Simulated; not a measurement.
Crystal: N, diamond type, 2 atoms in the cell.

Method: r²SCAN, all-electron LAPW, point nucleus in a development build.

k-mesh 14×14×14 Γ-centred; Fermi–Dirac smearing of 0.1 eV; no spin polarisation.

```json
{"V (Å³/atom)": "8.443", "a (Å)": "4.0725", "E − E(min) (meV/atom)": "18.82", "P (GPa)": "11.70"}
{"V (Å³/atom)": "8.718", "a (Å)": "4.1163", "E − E(min) (meV/atom)": "4.29", "P (GPa)": "5.35"}
{"V (Å³/atom)": "8.994", "a (Å)": "4.1592", "E − E(min) (meV/atom)": "0.00", "P (GPa)": "-0.24"}
{"V (Å³/atom)": "9.269", "a (Å)": "4.2012", "E − E(min) (meV/atom)": "4.72", "P (GPa)": "-5.15"}
{"V (Å³/atom)": "9.544", "a (Å)": "4.2424", "E − E(min) (meV/atom)": "17.34", "P (GPa)": "-9.45"}
```

Problem. Fit a third-order Birch–Murnaghan equation of state to the energies.

Solution. V₀ = 8.981 Å³/atom (a₀ = 4.157 Å), B₀ = 172 GPa, B₀′ = 3.22.

This cubic structure is a model: it isn't the usual form of the substance at ambient conditions, and such phases are metastable or hypothetical.
